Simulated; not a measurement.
All numbers below come from DFT PBE, scalar-relativistic, plane waves, PAW. All cells share a 420 eV cutoff and Γ-centred k meshes spaced at most about 0.3 Å⁻¹ (about 0.25 or finer for metals, 2π included). No spin polarisation.

These are static total energies at zero pressure.

Two forms of Cd₅HgO₆ were relaxed alike.

A.

Space group P-3m1 (No. 164). a = 3.387 Å, b = 3.387 Å, c = 16.644 Å, α = 90.00°, β = 90.00°, γ = 120.00°
```csv
atom,site,symmetry,x,y,z
Cd,2d,3m.,0.6667,0.3333,0.6706
Cd,2d,3m.,0.6667,0.3333,0.1647
Cd,1a,-3m.,0.0000,0.0000,0.0000
Hg,1b,-3m.,0.0000,0.0000,0.5000
O,2d,3m.,0.3333,0.6667,0.5903
O,2c,3m.,0.0000,0.0000,0.2469
O,2d,3m.,0.3333,0.6667,0.0823
```

B.

Space group Cmmm (No. 65). a = 4.780 Å, b = 14.497 Å, c = 4.776 Å, α = 90.00°, β = 90.00°, γ = 90.00°
```tsv
atom	site	symmetry	x	y	z
Cd	4i	m2m	0.0000	0.1680	0.0000
Cd	2b	mmm	0.5000	0.0000	0.0000
Cd	4j	m2m	0.5000	0.1663	0.5000
Hg	2d	mmm	0.0000	0.0000	0.5000
O	4j	m2m	0.5000	0.3283	0.5000
O	2c	mmm	0.5000	0.0000	0.5000
O	4i	m2m	0.0000	0.3353	0.0000
O	2a	mmm	0.0000	0.0000	0.0000
```

Task: Which placement of the atoms is lower in energy, and by how much?

Result: They are level within the accuracy (under 1 meV/atom apart). The two share one framework of sites and differ in which element sits where. A has Cd and Hg ordered on rock salt sites, space group P-3m1 (No. 164), 13.8 Å³/atom and no gap on its mesh; B has Cd and Hg ordered on rock salt sites, space group Cmmm (No. 65), 13.8 Å³/atom and no gap. Counting O atoms around Cd and Hg (those within 1.25 times the shortest such distance or 1.15 times the sum of covalent radii, 1.27 where that leaves under three; the shortest distance is added where it exceeds 1.18 times the sum of covalent radii), A has Cd 6, Hg 6 from 2.5 Å and B has Cd 6, Hg 6 from 2.4 Å. In A, Cd on a site of symmetry 3m has 6 O at 2.37–2.39 Å; Hg is surrounded by 6 O at 2.47 Å; O on its first site is surrounded by 3 Cd at 2.37 Å and 3 Hg at 2.47 Å; 4 more sites not described. In B, Cd on a site of symmetry m2m has 6 O at 2.39–2.44 Å; Hg is surrounded by 6 O at 2.39–2.49 Å; O on a site of symmetry m2m is surrounded by 5 Cd at 2.35–2.39 Å and 1 Hg at 2.49 Å; 5 more sites not described. Both come from invented guesses.

For metals, differences of a few meV/atom aren't resolved. Spin–orbit coupling, which can matter for Hg, is left out. Cells relaxed within their symmetry can be saddle points.
